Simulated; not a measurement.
Se started on a N site next to H started in the widest void in wurtzite GaN, 97 atoms, charge 0

All numbers come from an electronic-structure code (PAW, plane waves, no spin–orbit coupling) at the single k point (¼, ¼, ¼) without its symmetry partners. The atoms were relaxed with PBEsol in a fixed cell; other functionals are single points on those atoms unless said otherwise. The valence top and gap of the host come from its small cell on a dense mesh, with the band extrema sought between the mesh points, lined up by the mean potential, PBEsol gap 1.87 eV, HSE06 gap 3.19 eV.

Relaxed structure:

```cif
data_structure
_symmetry_space_group_name_H-M 'P 1'
_symmetry_Int_Tables_number 1
_cell_length_a 9.5482
_cell_length_b 11.0254
_cell_length_c 10.3712
_cell_angle_alpha 90.000
_cell_angle_beta 90.000
_cell_angle_gamma 90.000
_cell_volume 1091.81
loop_
_atom_site_label
_atom_site_type_symbol
_atom_site_fract_x
_atom_site_fract_y
_atom_site_fract_z
_atom_site_occupancy
Ga1 Ga 0.16600 0.08472 0.25104 1
Ga2 Ga 0.16637 0.08228 0.75175 1
Ga3 Ga 0.99826 0.33486 0.25432 1
Ga4 Ga 0.00466 0.33091 0.75412 1
Ga5 Ga 0.50035 0.08247 0.25125 1
Ga6 Ga 0.50039 0.08382 0.75039 1
Ga7 Ga 0.33491 0.33312 0.25237 1
Ga8 Ga 0.32936 0.32954 0.75321 1
Ga9 Ga 0.16706 0.58413 0.24927 1
Ga10 Ga 0.16367 0.58065 0.75149 1
Ga11 Ga 0.00051 0.83355 0.25020 1
Ga12 Ga 0.99991 0.83273 0.75026 1
Ga13 Ga 0.83412 0.08316 0.25055 1
Ga14 Ga 0.83532 0.08382 0.75083 1
Ga15 Ga 0.66651 0.33080 0.24629 1
Ga16 Ga 0.67190 0.33186 0.75181 1
Ga17 Ga 0.49932 0.58378 0.20385 1
Ga18 Ga 0.50167 0.58192 0.74636 1
Ga19 Ga 0.33214 0.83362 0.24908 1
Ga20 Ga 0.33356 0.83712 0.75199 1
Ga21 Ga 0.83420 0.58435 0.24550 1
Ga22 Ga 0.83556 0.57973 0.75161 1
Ga23 Ga 0.66769 0.83239 0.25083 1
Ga24 Ga 0.66768 0.83869 0.75241 1
Ga25 Ga 0.99828 0.17209 0.50118 1
Ga26 Ga 0.00074 0.16672 0.00264 1
Ga27 Ga 0.33221 0.16385 0.50062 1
Ga28 Ga 0.33332 0.16522 0.00235 1
Ga29 Ga 0.16599 0.41571 0.50063 1
Ga30 Ga 0.16714 0.41577 0.00427 1
Ga31 Ga 0.00011 0.66800 0.49856 1
Ga32 Ga 0.00096 0.66694 0.00001 1
Ga33 Ga 0.66895 0.15902 0.49913 1
Ga34 Ga 0.66773 0.16444 0.99997 1
Ga35 Ga 0.51048 0.39323 0.51377 1
Ga36 Ga 0.50022 0.41148 0.99149 1
Ga37 Ga 0.30218 0.68397 0.51262 1
Ga38 Ga 0.32908 0.66894 0.99066 1
Ga39 Ga 0.16238 0.92387 0.50053 1
Ga40 Ga 0.16592 0.91733 0.00119 1
Ga41 Ga 0.81904 0.42305 0.50602 1
Ga42 Ga 0.83510 0.41552 0.00030 1
Ga43 Ga 0.69218 0.67161 0.51282 1
Ga44 Ga 0.67102 0.66934 0.99086 1
Ga45 Ga 0.50075 0.91461 0.50041 1
Ga46 Ga 0.50042 0.91741 0.00209 1
Ga47 Ga 0.83642 0.91853 0.50032 1
Ga48 Ga 0.83500 0.91731 0.00140 1
N1 N 0.99979 0.16806 0.19019 1
N2 N 0.00180 0.16596 0.68948 1
N3 N 0.33390 0.16623 0.19009 1
N4 N 0.33274 0.16434 0.68900 1
N5 N 0.16739 0.41674 0.19221 1
N6 N 0.16810 0.41582 0.68863 1
N7 N 0.00174 0.66775 0.18659 1
N8 N 0.99976 0.66635 0.68727 1
N9 N 0.66695 0.16360 0.18670 1
N10 N 0.66782 0.16539 0.68801 1
N11 N 0.49995 0.41193 0.17907 1
N12 N 0.49726 0.41027 0.69896 1
N13 N 0.32756 0.67007 0.17750 1
N14 N 0.33027 0.66856 0.69479 1
N15 N 0.16625 0.91807 0.18882 1
N16 N 0.16605 0.91653 0.68845 1
N17 N 0.83278 0.41683 0.18785 1
N18 N 0.84154 0.41232 0.69644 1
N19 N 0.67099 0.66939 0.17817 1
N20 N 0.67034 0.67190 0.69788 1
N21 N 0.50022 0.91545 0.19012 1
N22 N 0.50011 0.91721 0.68819 1
N23 N 0.83405 0.91648 0.18908 1
N24 N 0.83512 0.91776 0.68840 1
N25 N 0.16334 0.08739 0.43855 1
N26 N 0.16649 0.08310 0.93975 1
N27 N 0.99486 0.33804 0.44163 1
N28 N 0.00257 0.33234 0.94212 1
N29 N 0.49901 0.08017 0.43914 1
N30 N 0.49984 0.08317 0.93864 1
N31 N 0.33377 0.32993 0.44097 1
N32 N 0.33026 0.33072 0.93985 1
N33 N 0.16238 0.58320 0.43801 1
N34 N 0.16467 0.58093 0.93760 1
N35 N 0.00156 0.83463 0.43839 1
N36 N 0.00049 0.83309 0.93815 1
N37 N 0.83713 0.08227 0.43823 1
N38 N 0.83520 0.08308 0.93876 1
N39 N 0.66866 0.31939 0.43106 1
N40 N 0.66971 0.33076 0.93863 1
N41 N 0.50003 0.58305 0.93733 1
N42 N 0.32768 0.84061 0.43822 1
N43 N 0.33336 0.83652 0.93804 1
N44 N 0.84215 0.58772 0.43021 1
N45 N 0.83609 0.58209 0.93829 1
N46 N 0.67042 0.83498 0.43978 1
N47 N 0.66731 0.83723 0.93883 1
Se1 Se 0.49146 0.58696 0.42630 1
H1 H 0.67098 0.49545 0.56959 1
```

Chemical potentials μ are those of reference phases of the elements at zero temperature by the same functional (the usual solids, diamond for C, grey Sn, and the molecules H2, N2, O2, F2, Cl2, Br2 and S8).

```csv
functional,E(defect) − E(host) − Σ nμ + q·E_VBM (eV),monopole (eV),alignment (eV),formation energy at E_F = VBM (eV),moment (μB),"wall time, shared host"
PBEsol,4.75,0.00,0.00,4.75,0 (no spin),8.2 s on NVIDIA GB200 (relaxation)
HSE06,4.91,0.00,0.00,4.91,0 (no spin),40 s on NVIDIA GB200
```

HSE06 one-electron levels near the gap (the ten most localised at most), from the host's valence top:

```
level (eV)  spin  filling  atoms sharing it  element of the atom with most weight
     -0.15  both     2.00              59.9                                spread
     -0.05  both     2.00              56.9                                spread
      1.34  both     2.00               5.9                                     H
```

All elements are taken at their own reference at once; growth conditions shift these energies, within the limits that competing phases set.

One k point and a cell of this size can leave errors of several tenths of an eV in such numbers.
